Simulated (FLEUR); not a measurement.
# free-standing triangular Co monolayer, spacing 2.5 A: from one collinear state to anisotropy and exchange couplings

One state of free-standing triangular Co monolayer, spacing 2.5 A is converged without symmetry. Force theorems then give its anisotropy and exchange couplings.

Program: FLEUR MaX-R8.1. Level of theory: LDA (VWN); all-electron FLAPW film, Dirac cores, scalar-relativistic bands. Results are calculated unless marked as measured.

## 1. The structure

The cell holds 1 atom: 1 Co. Cell: a = 2.500 Å, b = 2.500 Å, c = 14.000 Å, α = 90.0°, β = 90.0°, γ = 120.0°. Model lattice. Vacuum lies along c.

## 2. The magnetic state

The force theorems are single passes in this state's potential, so it has to be converged first.

No symmetry is used, so that later steps may turn the spins freely; k and −k are joined. FLEUR takes the sheet as a true film: the images along c are dropped, heights are typed in bohr, and the vacuum on both sides is semi-infinite. inpgen writes inp.xml from crystal.txt; cutoffs, mixing, functional, smearing and local orbitals are then set in the file. The k list scf (kpts.xml, not shown) is a Γ-centred 14×14×1 mesh; where the ranks do not divide the number of points, some are split in two of half the weight.

File inp.xml:

```
<?xml version="1.0" encoding="UTF-8" standalone="no"?>
<fleurInput fleurInputVersion="0.39">
   <comment>
      Co
   </comment>
   <calculationSetup>
      <cutoffs Kmax="3.66" Gmax="11.0" GmaxXC="11.0" numbands="0"/>
      <scfLoop itmax="120" minDistance="0.00002" maxIterBroyd="15" imix="Anderson" alpha="0.03" precondParam="0.0" spinf="2.0" sdNocoIR="T"/>
      <coreElectrons ctail="F" frcor="F" kcrel="0" coretail_lmax="0"/>
      <xcFunctional name="vwn" relativisticCorrections="F"/>
      <magnetism jspins="2" l_noco="F" l_ss="F">
         <qss>0.0 0.0 0.0</qss>
         <mtNocoParams l_mperp="F" l_mtNocoPot="F" l_relaxSQA="F" mag_mixing_scheme="0" mix_RelaxWeightOffD="1.0" l_constrained="F" mix_constr="1.0"/>
         <sourceFreeMag l_sourceFree="F" l_scaleMag="F" mag_scale="1.0"/>
      </magnetism>
      <soc l_soc="F" theta="0.0" phi="0.0" spav="F"/>
      <expertModes spex="0" secvar="F"/>
      <geometryOptimization l_f="F" forcealpha="1.0" forcemix="BFGS" epsdisp="0.00001" epsforce="0.00001"/>
      <ldaU l_linMix="F" mixParam="0.05" spinf="1.0"/>
   </calculationSetup>
   <cell>
      <bzIntegration valenceElectrons="17.0" mode="hist" fermiSmearingEnergy="0.00183747">
         <kPointListSelection listName="scf"/>
         <xi:include xmlns:xi="http://www.w3.org/2001/XInclude" href="kpts.xml"> </xi:include>
      </bzIntegration>
      <xi:include xmlns:xi="http://www.w3.org/2001/XInclude" href="sym.xml"> </xi:include>
      <filmLattice scale="1.0" dVac="5.28" dTilda="7.78">
         <bravaisMatrixFilm>
            <row-1>    4.7243158466893354    -0.0000001241928009</row-1>
            <row-2>   -2.3621578157909053     4.0913776008342477</row-2>
         </bravaisMatrixFilm>
         <vacuumEnergyParameters vacuum="1" spinUp="-.25" spinDown="-.25"/>
         <vacuumEnergyParameters vacuum="2" spinUp="-.25" spinDown="-.25"/>
      </filmLattice>
   </cell>
   <atomSpecies>
      <species name="Cobalt (Co2.000" element="Co" atomicNumber="27">
         <mtSphere radius="2.24" gridPoints="741" logIncrement="0.016"/>
         <atomicCutoffs lmax="8" lnonsphr="6"/>
         <electronConfig flipSpins="F">
            <coreConfig>(1s1/2) (2s1/2) (2p1/2) (2p3/2)</coreConfig>
            <valenceConfig>(3s1/2) (3p1/2) (3p3/2) (4s1/2) (3d3/2) (3d5/2)</valenceConfig>
            <stateOccupation state="(3d3/2)" spinUp="1.5" spinDown="1.3"/>
            <stateOccupation state="(3d5/2)" spinUp="3.0" spinDown="1.2"/>
         </electronConfig>
         <energyParameters s="4" p="4" d="3" f="4"/>
         <lo type="SCLO" l="0" n="3" eDeriv="0"/>
         <lo type="SCLO" l="1" n="3" eDeriv="0"/>
      </species>
   </atomSpecies>
   <atomGroups>
      <atomGroup species="Cobalt (Co2.000">
         <filmPos label="                   1">.0000000000 .0000000000 .0000000000</filmPos>
         <force calculate="T" relaxXYZ="TTT"/>
         <nocoParams  alpha="0.0" beta="0.0"/>
      </atomGroup>
   </atomGroups>
   <output dos="F" band="F" slice="F">
      <bandDOS minEnergy="-.5*Htr" maxEnergy="0.5*Htr" sigma="0.015" storeEVData="T"/>
      <plotting iplot="0" polar="F">
         <plot TwoD="T" vec1="  1.0  0.0  0.0" vec2="  0.0  1.0  0.0" vec3="  0.0  0.0  1.0" zero="  0.0  0.0 -0.5" file="plot"/>
      </plotting>
      <moessbauerParams electricFieldGradient="F" isomerShift="F" coreHyperfine="F" valenceHyperfine="F"/>
   </output>
</fleurInput>
```

File crystal.txt:

```
Co
&input film=T cartesian=F /
2.50000028321  -0.00000006572  0.00000000000
-1.25000008469  2.16506378759  0.00000000000
0.00000000000  0.00000000000  1.00000000000
1.8897261246
1.0 1.0 1.0

1
27 0.00000000000  0.00000000000  0.00000000000 : 2.000

&kpt div1=14 div2=14 div3=1 gamma=T /
```

Started as:

```
> OMP_NUM_THREADS=1 inpgen -f crystal.txt -nosym -noco > inpgen.log  # inp.xml is then edited as shown
> OMP_NUM_THREADS=1 mpirun -n 2 fleur_MPI > fleur.log
```

What it wrote:

```text
Welcome to FLEUR        (www.flapw.de)
      MaX-Release 8.1          (www.max-centre.eu)

 ========== k-point set info ==========
 Selected k-point list: scf
 k-point list type: mesh
 0 x 0 x 0
 Number of k points: 100

 ------------Calculation Setup---------------------------
 Number of MPI-tasks      :            2
 Number of PE/node        :            2
 Number of OMP-threads    :            1
 k-points in parallel     :            2
 pe's per k-point         :            1
 No of k-point loops      :           50
 Eigenvalue solver        :       lapack
 Number of basis functions:          141
 Approximate size of matrices (H+S) per k-point:         0.001 GB
 --------------------------------------------------------
 Complex matrix made real
 Complex matrix made real
 Iteration:     1   Distance:      13.35608339 me/bohr^3
 Iteration:     2   Distance:      11.66135032 me/bohr^3
 Iteration:     3   Distance:       7.01681448 me/bohr^3
 Iteration:     4   Distance:       5.58492817 me/bohr^3
 Iteration:     5   Distance:       3.23002108 me/bohr^3
 Iteration:     6   Distance:       2.92456465 me/bohr^3
 Iteration:     7   Distance:       1.18491916 me/bohr^3
 Iteration:     8   Distance:       1.16712251 me/bohr^3
 Iteration:     9   Distance:       0.33045097 me/bohr^3
 Iteration:    10   Distance:       0.32412516 me/bohr^3
 Iteration:    11   Distance:       0.06599809 me/bohr^3
 Iteration:    12   Distance:       0.06126913 me/bohr^3
 Iteration:    13   Distance:       0.03841370 me/bohr^3
 Iteration:    14   Distance:       0.01042320 me/bohr^3
 Iteration:    15   Distance:       0.00119011 me/bohr^3
 Iteration:    16   Distance:       0.00107645 me/bohr^3
 Iteration:    17   Distance:       0.00062431 me/bohr^3
 Iteration:    18   Distance:       0.00015778 me/bohr^3
 Iteration:    19   Distance:       0.00003427 me/bohr^3
 Iteration:    20   Distance:       0.00003248 me/bohr^3
 Iteration:    21   Distance:       0.00000935 me/bohr^3

 ********************************************************************
 Run finished successfully
 Stop message:
   all done
 ********************************************************************

--- out.xml (last complete iteration) ---
<iteration numberForCurrentRun="   21" overallNumber="   21">
         <energyParameters units="Htr">
            <atomicEP atomType="1" spin="1" branch="4s" branchLowest="-3.69" branchHighest="1.35" value="-0.3140954458"/>
            <atomicEP atomType="1" spin="1" branch="4p" branchLowest="-2.34" branchHighest="1.95" value="-0.1723649708"/>
            <atomicEP atomType="1" spin="1" branch="3d" branchLowest="-9.99" branchHighest="-0.16" value="-0.2794997060"/>
            <atomicEP atomType="1" spin="1" branch="4f" branchLowest="-9.99" branchHighest="3.15" value="0.1478757455"/>
            <loAtomicEP atomType="1" spin="1" branch="3s" branchLowest="-32.89" branchHighest="-3.69" value="-3.6948589925"/>
            <loAtomicEP atomType="1" spin="1" branch="3p" branchLowest="-28.19" branchHighest="-2.34" value="-2.3602217100"/>
            <vacuumEP vacuum="1" spin="1" vzIR="-0.2788216545" vzInf="-0.0000234857" value="-0.2500234857"/>
            <vacuumEP vacuum="2" spin="1" vzIR="-0.2788216545" vzInf="-0.0000234857" value="-0.2500234857"/>
            <atomicEP atomType="1" spin="2" branch="4s" branchLowest="-3.61" branchHighest="1.40" value="-0.3031106237"/>
            <atomicEP atomType="1" spin="2" branch="4p" branchLowest="-2.26" branchHighest="2.00" value="-0.1643326079"/>
            <atomicEP atomType="1" spin="2" branch="3d" branchLowest="-9.99" branchHighest="-0.08" value="-0.2175635930"/>
            <atomicEP atomType="1" spin="2" branch="4f" branchLowest="-9.99" branchHighest="3.20" value="0.1537400964"/>
            <loAtomicEP atomType="1" spin="2" branch="3s" branchLowest="-32.85" branchHighest="-3.61" value="-3.6139554616"/>
            <loAtomicEP atomType="1" spin="2" branch="3p" branchLowest="-28.16" branchHighest="-2.26" value="-2.2817871870"/>
            <vacuumEP vacuum="1" spin="2" vzIR="-0.2808920687" vzInf="-0.0000234857" value="-0.2500234857"/>
            <vacuumEP vacuum="2" spin="2" vzIR="-0.2808920687" vzInf="-0.0000234857" value="-0.2500234857"/>
         </energyParameters>
         <bandgap value="0.0014395725" units="eV"/>
         <sumValenceSingleParticleEnergies value="-23.6302374907" units="Htr"/>
         <FermiEnergy value="-0.1961662677" units="Htr"/>
         <valenceDensity>
            <mtCharges spin="1">
               <mtCharge atomType="1" total="8.8100669" s="1.2051804" p="3.0949313" d="4.5019470" f="0.0060355"/>
            </mtCharges>
            <mtCharges spin="2">
               <mtCharge atomType="1" total="6.8512162" s="1.1934569" p="3.1046007" d="2.5461254" f="0.0054222"/>
            </mtCharges>
            <spinDependentCharge spin="1" total="9.4642859" interstitial="0.5603399" mtSpheres="8.8100669" vacuum1="0.0469395" vacuum2="0.0469395"/>
            <spinDependentCharge spin="2" total="7.5357144" interstitial="0.5727216" mtSpheres="6.8512162" vacuum1="0.0558883" vacuum2="0.0558883"/>
            <totalCharge value="17.0000002357"/>
         </valenceDensity>
         <coreStates atomType="     1" atomicNumber=" 27" spin="1" kinEnergy="    622.9464165188" eigValSum="   -395.7855952190" lostElectrons=" 0.000000">
            <state n="1" l="0" j="0.5" energy="-278.2977955789" weight="1.0000000000"/>
            <state n="2" l="0" j="0.5" energy="-32.8912016152" weight="1.0000000000"/>
            <state n="2" l="1" j="0.5" energy="-28.5609168931" weight="1.0000000000"/>
            <state n="2" l="1" j="1.5" energy="-28.0178405659" weight="2.0000000000"/>
         </coreStates>
         <coreStates atomType="     1" atomicNumber=" 27" spin="2" kinEnergy="    623.3181684382" eigValSum="   -395.6465455110" lostElectrons=" 0.000000">
            <state n="1" l="0" j="0.5" energy="-278.2973800049" weight="1.0000000000"/>
            <state n="2" l="0" j="0.5" energy="-32.8493533911" weight="1.0000000000"/>
            <state n="2" l="1" j="0.5" energy="-28.5292449365" weight="1.0000000000"/>
            <state n="2" l="1" j="1.5" energy="-27.9852835892" weight="2.0000000000"/>
         </coreStates>
         <allElectronCharges>
            <spinDependentCharge spin="1" total="14.4642859" interstitial="0.5603399" mtSpheres="13.8100669" vacuum1="0.0469395" vacuum2="0.0469395"/>
            <spinDependentCharge spin="2" total="12.5357144" interstitial="0.5727216" mtSpheres="11.8512162" vacuum1="0.0558883" vacuum2="0.0558883"/>
            <totalCharge value="27.0000002361"/>
         </allElectronCharges>
         <magneticMomentsInMTSpheres units="muBohr">
            <globalMagMoment atomType="1" vec="0.00000   0.00000   1.95885"/>
            <localMagMoment atomType="1" vec="0.00000   0.00000   1.95885"/>
         </magneticMomentsInMTSpheres>
         <moessbauerParams unitsHFF="kG" unitsIS="e/bohr^3" unitsEFG="Htr/bohr^2">
         </moessbauerParams>
         <totalEnergy value="    -1391.0856791838" units="Htr">
            <sumOfEigenvalues value="     -815.0623782207">
               <coreElectrons value="-791.4321407299"/>
               <valenceElectrons value="-23.6302374907"/>
            </sumOfEigenvalues>
            <densityCoulombPotentialIntegral value="-2150.1491781203"/>
            <densityEffectivePotentialIntegral value="-2225.9128585542"/>
            <chargeDenXCDenIntegral value="-57.2321024614"/>
            <FockExchangeEnergyValence value="0.0000000000"/>
            <FockExchangeEnergyCore value="0.0000000000"/>
            <atomTypeDependentContributions atomType="1">
               <electronNucleiInteractionDifferentMTs value="1664.2201607093"/>
               <MadelungTerm value="-5.4093072864"/>
            </atomTypeDependentContributions>
            <tkbTimesEntropy value="0.0006439524"/>
            <freeEnergy value="-1391.0863231362"/>
            <extrapolationTo0K value="-1391.0860011600"/>
         </totalEnergy>
         <densityConvergence units="me/bohr^3">
            <chargeDensity spin="1" distance="0.0000052069"/>
            <chargeDensity spin="2" distance="0.0000066805"/>
            <overallChargeDensity distance="0.0000093513"/>
            <spinDensity distance="0.0000074858"/>
         </densityConvergence>
      </iteration>
```

Wall time 58 s (2 MPI ranks of Intel Xeon at 2.70GHz, shared host); peak memory 0.32 GiB; 1.9 min of CPU time.

This step gave:

```yaml
free_energy: -37853.3872 eV
program_s_band_gap_on_this_mesh_in_a_metal_only_a_level_spacing: 0.001440 eV
magnetization: 1.929 μB
final_state: ferromagnetic
largest_moment: 1.959 μB
```

After 21 cycles the largest moment stands at 1.96 μB.

## 3. Anisotropy by the force theorem

Anisotropy is a small difference, so it is taken from sums over occupied states at a frozen potential, where most errors cancel.

One pass with spin–orbit coupling for each direction, from the saved density. Inversion lets half of the mesh serve, which the program's warning doesn't know. The k list mae (kpts.xml, not shown) is a Γ-centred 30×30×1 mesh.

inp.xml: that of step 2 with these lines changed.

```diff
@@ -6,4 +6,4 @@
    <calculationSetup>
-      <cutoffs Kmax="3.66" Gmax="11.0" GmaxXC="11.0" numbands="0"/>
-      <scfLoop itmax="120" minDistance="0.00002" maxIterBroyd="15" imix="Anderson" alpha="0.03" precondParam="0.0" spinf="2.0" sdNocoIR="T"/>
+      <cutoffs Kmax="3.66" Gmax="11.0" GmaxXC="11.0" numbands="41"/>
+      <scfLoop itmax="1" minDistance="0.00002" maxIterBroyd="15" imix="Anderson" alpha="0.03" precondParam="0.0" spinf="2.0" sdNocoIR="T"/>
       <coreElectrons ctail="F" frcor="F" kcrel="0" coretail_lmax="0"/>
@@ -15,3 +15,3 @@
       </magnetism>
-      <soc l_soc="F" theta="0.0" phi="0.0" spav="F"/>
+      <soc l_soc="T" theta="0.0" phi="0.0" spav="F"/>
       <expertModes spex="0" secvar="F"/>
@@ -22,3 +22,3 @@
       <bzIntegration valenceElectrons="17.0" mode="hist" fermiSmearingEnergy="0.00183747">
-         <kPointListSelection listName="scf"/>
+         <kPointListSelection listName="mae"/>
          <xi:include xmlns:xi="http://www.w3.org/2001/XInclude" href="kpts.xml"> </xi:include>
@@ -64,2 +64,5 @@
    </output>
+   <forceTheorem>
+      <MAE theta="0.0 1.5707963 1.5707963 0.5235988 1.0471976" phi="0.0 0.0 1.5707963 0.0 0.0"/>
+   </forceTheorem>
 </fleurInput>
```

Started as:

```
> OMP_NUM_THREADS=1 mpirun -n 2 fleur_MPI -warn_only > fleur.log
```

What it wrote:

```text
[banner, memory and clock lines left out]
Welcome to FLEUR        (www.flapw.de)
      MaX-Release 8.1          (www.max-centre.eu)
************FLEUR-Warning*****************
Error message: k-point set is not compatible to missing time-reversal symmetry in calculation.
Error occurred in subroutine: gen_bz
Error from PE:0/2
*****************************************

 ========== k-point set info ==========
 Selected k-point list: mae
 k-point list type: mesh
 0 x 0 x 0
 Number of k points: 452

 [... set-up left out ...]
 ********************************************************************
 Run finished successfully
 Stop message:
   Forcetheorem MAE
 ********************************************************************

--- out.xml (force theorem) ---
<Forcetheorem_MAE Angles="5" units="Htr">
            <Angle theta="0.0000000" phi="0.0000000" ev-sum="-23.630862722"/>
            <Angle theta="1.5707963" phi="0.0000000" ev-sum="-23.630894040"/>
            <Angle theta="1.5707963" phi="1.5707963" ev-sum="-23.630894069"/>
            <Angle theta="0.5235988" phi="0.0000000" ev-sum="-23.630870560"/>
            <Angle theta="1.0471976" phi="0.0000000" ev-sum="-23.630886266"/>
         </Forcetheorem_MAE>
```

Run time: 47 s. Hardware: 2 MPI ranks; peak memory 0.31 GiB; 92 s of CPU time.

Anisotropy energies, by row:

| axis | x | y | z | band energy less the first axis' (meV a cell) |
| --- | --- | --- | --- | --- |
| z | 0 | 0 | 1 | 0 |
| x | 1 | 0 | 0 | -0.8522 |
| y | 0 | 1 | 0 | -0.853 |
| 30 degrees from z toward x | 0.5 | 0 | 0.866 | -0.2133 |
| 60 degrees from z toward x | 0.866 | 0 | 0.5 | -0.6407 |

Shape anisotropy is not in these numbers.

(Part 1 of 2 ends here.)

[Logs and program files are shortened in this print: banners, set-up blocks, solver, clock and traceback lines can be left out without a mark of their own.]

[Logs are printed without paths, hosts, clocks, repeated set-up lines and the standing remarks that a program may print on its own settings, such as how far it seeks lower states.]

[Hosts, paths, dates, database ids (printed as entryN), source tags and the programs' standing remarks are cut or masked in the printed files.]

[Where a cell is said to come from a database of computed structures, the database is the Materials Project.]
